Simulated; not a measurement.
LuAlN2 as one 4-atom ordering (R-3m) on the rocksalt lattice, relaxed with r2SCAN in a PAW code. The symmetry is R-3m (No. 166, trigonal); conventional cell a = 3.140 Å, c = 15.186 Å, 10.81 Å³ an atom. Al is surrounded by 6 N at 2.13 Å; Lu is surrounded by 6 N at 2.30 Å; N is surrounded by 3 Al at 2.13 Å and 3 Lu at 2.30 Å.

The axes x, y and z are those of this cell:
```xyz
4
Lattice="1.5700 0.9065 5.0620 -1.5700 0.9065 5.0620 0.0000 -1.8129 5.0620" Properties=species:S:1:pos:R:3 pbc="T T T"
Al    1.5700    0.9065    5.0620
Lu    0.0000    0.0000    7.5930
N     0.0000    0.0000    3.9410
N     0.0000    0.0000   11.2450
```

Unstrained: The PBE gap is indirect, 0.619 eV (Γ to F), below the direct gap of 2.141 eV at F. The r2SCAN gap is indirect, 1.044 eV (Γ to F), below the direct gap of 2.603 eV at F. HSE06 gives an indirect gap of 1.748 eV, from Γ to F; the least direct gap is 3.507 eV at F. Meshes: PBE 10×10×10, r2SCAN 10×10×10, HSE06 6×6×6. Strains are changes of length per length, and xy shears are angles. After each strain the atoms were relaxed again with r2SCAN within the symmetry that the strain leaves, so tilts or polar shifts that break it weren't tested; points keep the names that they have in the unstrained zone. Values at 0 K without nuclear motion; spin polarisation is off, and the phase may be a hypothetical one.

Question: Estimate what xy shear, engineering strain (angle) -3.41 % does to the gap.

Answer: PBE: the gap goes from 0.619 to 0.561 eV (-0.058 eV); with r2SCAN the top three valence levels at Γ, grouped 1+2 from the top over 494 meV, become 1+1+1 over 531 meV. r2SCAN: the gap goes from 1.044 to 0.984 eV (-0.060 eV). HSE06: the gap goes from 1.748 to 1.688 eV (-0.060 eV). The r2SCAN energy rises by 5.3 meV an atom.

Question: Apply uniaxial -3.54 % along x, other directions held. How far does the gap move, against the unstrained cell?

Answer: PBE: the gap goes from 0.619 to 0.387 eV (-0.232 eV); with r2SCAN the top three valence levels at Γ, grouped 1+2 from the top over 494 meV, become 1+1+1 over 461 meV. r2SCAN: the gap goes from 1.044 to 0.807 eV (-0.237 eV). The r2SCAN energy rises by 18.8 meV an atom.

The runs are scalar-relativistic, without spin-orbit coupling.

The splittings at Γ are without spin-orbit coupling, which regroups them where it is of like size or larger.

Wall time of the runs with 4 atoms in the input: PBE band structure, 5.1 s on 2 threads; PBE single point (2 runs), 3.9 to 7.6 s each on 4 threads; r2SCAN single point (3 runs), 7.6 to 14 s each on 2 to 4 threads; PBE relaxation, 23 s on 2 threads; r2SCAN relaxation, 25 s on 2 threads; HSE06 single point (2 runs), 96 s to 2.1 min each on 2 to 4 threads. They ran on Intel Xeon Platinum 8559C (Emerald Rapids), where recorded. This isn't a like-for-like benchmark. Some hosts were shared, so the times are rough. The program was a development build.
